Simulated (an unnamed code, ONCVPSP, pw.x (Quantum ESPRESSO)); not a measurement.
## W: does the ONCV potential hold in the solid?

W, optimised norm-conserving Vanderbilt (ONCV), made with ONCVPSP 4.0.1.1 (patched build) (PBE, scalar-relativistic). Core [Kr] 4d10 4f14, reference 5s2 5p6 5d4 6s2. Waves: 5s+6s: rc 1.80 bohr, ncon 3, nbas 7, qcut 6.4 1/bohr, 2 projectors; 5p: rc 1.65 bohr, ncon 4, nbas 8, qcut 7.4 1/bohr, 1 projector; 5d: rc 1.65 bohr, ncon 4, nbas 7, qcut 5.8 1/bohr, local. Local part: the d channel. Core correction: Teter function fitted to the true core (icmod 2), fcfact 0.25.

Crystal test: sc W in pw.x 7.5, no spin, 12³ k-points, Fermi–Dirac smearing 0.01 Ry, cutoffs 60/240 Ry. The reference is all-electron LAPW (unnamed code) with the same functional, mesh and smearing; V0 and B0 come from Birch–Murnaghan fits to the pressures at five volumes. Errors are pseudo minus all-electron; Δ is the rms difference of the E(V) curves that follow from these fits, minima aligned, over ±6 % about the mean V0. Mesh and smearing are coarse, so the numbers serve the comparison and aren't converged zero-temperature values; the lattice is a test structure that the element need not adopt.

All-electron: a0 = 2.638 Å (V0 = 18.36 Å³/atom), B0 = 216.4 GPa.

Q: How far does the potential miss the all-electron equation of state?

A: converged, but broken (pressure over 100 GPa off). The pressure does not cross zero within the volumes sampled, so no fit is given. The pseudo pressure rises with volume over the whole range, a mechanical instability. Note: ghosts flagged at negative energy: p at -22163.8 eV; no localised positive-energy state flagged. A true bound ghost makes a file unfit for plane-wave use. A pressure error of this size marks a broken potential; the numbers have no physical meaning.

```csv
V (Å³/atom),P all-electron (GPa),P pseudo (GPa)
17.612,9.79,-336.21
18.076,3.46,-329.23
18.539,-2.09,-325.33
19.002,-6.95,-318.04
19.466,-11.21,-314.58
```

Q: At the middle volume, how do free energy and pressure move when the wave cutoff is lowered (ecutrho kept at four times it)?

A:

```json
{"cutoff (Ry)": "27", "shift of F (meV/atom)": "+42094688.6", "shift of P (GPa)": "-823378.52"}
{"cutoff (Ry)": "36", "shift of F (meV/atom)": "+10085822.1", "shift of P (GPa)": "-404943.41"}
{"cutoff (Ry)": "48", "shift of F (meV/atom)": "+465893.9", "shift of P (GPa)": "-42812.17"}
```

Input at the middle volume:

```
&control
  calculation='scf', prefix='x', pseudo_dir='./', outdir='./tmp', tstress=.true., disk_io='low'
/
&system
  ibrav=0, nat=1, ntyp=1, ecutwfc=60, ecutrho=240, nbnd=15,
  occupations='smearing', smearing='fd', degauss=0.01
/
&electrons
  conv_thr=1e-09, mixing_beta=0.4, electron_maxstep=70
/
ATOMIC_SPECIES
W 1.0 W.UPF
CELL_PARAMETERS angstrom
  2.64664343 0.00000000 0.00000000
  0.00000000 2.64664343 0.00000000
  0.00000000 0.00000000 2.64664343
ATOMIC_POSITIONS crystal
W 0.0000 0.0000 0.0000
K_POINTS automatic
12 12 12 0 0 0
```

```bash
pw.x < W.scf.in > W.scf.out
```

Lines of the output:

```
Message from routine setup:
     using ibrav=0 with symmetry is DISCOURAGED, use correct ibrav instead
     lattice parameter (alat)  =       5.0014  a.u.
     unit-cell volume          =     125.1074 (a.u.)^3
     number of electrons       =        14.00
     number of Kohn-Sham states=           15
     kinetic-energy cutoff     =      60.0000  Ry
     charge density cutoff     =     240.0000  Ry
     scf convergence threshold =      1.0E-09
     Exchange-correlation= PBE
     number of k points=    84  Fermi-Dirac smearing, width (Ry)=  0.0100
     iteration #  1     ecut=    60.00 Ry     beta= 0.40
     c_bands:  1 eigenvalues not converged
     total energy              =   -9846.78283907 Ry
     estimated scf accuracy    <      26.16996852 Ry
     iteration #  2     ecut=    60.00 Ry     beta= 0.40
     total energy              =   -9842.70692057 Ry
     estimated scf accuracy    <       6.22167623 Ry
     iteration #  3     ecut=    60.00 Ry     beta= 0.40
     total energy              =   -9844.11593358 Ry
     estimated scf accuracy    <       0.51198057 Ry
     iteration #  4     ecut=    60.00 Ry     beta= 0.40
     total energy              =   -9844.01654870 Ry
     estimated scf accuracy    <       0.59892438 Ry
     iteration #  5     ecut=    60.00 Ry     beta= 0.40
     total energy              =   -9843.86797101 Ry
     estimated scf accuracy    <       0.33080706 Ry
     iteration #  6     ecut=    60.00 Ry     beta= 0.40
     total energy              =   -9843.88678150 Ry
     estimated scf accuracy    <       0.05094906 Ry
     iteration #  7     ecut=    60.00 Ry     beta= 0.40
     total energy              =   -9843.89412018 Ry
     estimated scf accuracy    <       0.03465004 Ry
     iteration #  8     ecut=    60.00 Ry     beta= 0.40
     total energy              =   -9843.90806911 Ry
     estimated scf accuracy    <       0.04710523 Ry
     [... 5 iterations left out ...]
     iteration # 14     ecut=    60.00 Ry     beta= 0.40
     total energy              =   -9843.88019664 Ry
     estimated scf accuracy    <       0.00000659 Ry
     iteration # 15     ecut=    60.00 Ry     beta= 0.40
     total energy              =   -9843.88019832 Ry
     estimated scf accuracy    <       0.00000206 Ry
     iteration # 16     ecut=    60.00 Ry     beta= 0.40
     total energy              =   -9843.88019757 Ry
     estimated scf accuracy    <       0.00000486 Ry
     iteration # 17     ecut=    60.00 Ry     beta= 0.40
     total energy              =   -9843.88019567 Ry
     estimated scf accuracy    <       0.00000466 Ry
     iteration # 18     ecut=    60.00 Ry     beta= 0.40
     total energy              =   -9843.88019651 Ry
     estimated scf accuracy    <       0.00000004 Ry
     iteration # 19     ecut=    60.00 Ry     beta= 0.40
     total energy              =   -9843.88019659 Ry
     estimated scf accuracy    <       0.00000026 Ry
     iteration # 20     ecut=    60.00 Ry     beta= 0.40
     total energy              =   -9843.88019658 Ry
     estimated scf accuracy    <       0.00000004 Ry
     iteration # 21     ecut=    60.00 Ry     beta= 0.40
     the Fermi energy is    11.0988 ev
!    total energy              =   -9843.88019659 Ry
     estimated scf accuracy    <          3.9E-10 Ry
     smearing contrib. (-TS)   =      -0.00000001 Ry
     The total energy is F=E-TS. E is the sum of the following terms:
     one-electron contribution =   -9755.39574405 Ry
     hartree contribution      =      58.55880254 Ry
     xc contribution           =     -35.85302166 Ry
     ewald contribution        =    -111.19023341 Ry
     convergence has been achieved in  21 iterations
          total   stress  (Ry/bohr**3)                   (kbar)     P=    -3253.28
```

The run at the middle volume (84 k-points, 21 iterations) took about 46 s on one core of a shared host (Neoverse-N1, 64 threads, 124 GiB, load 58).
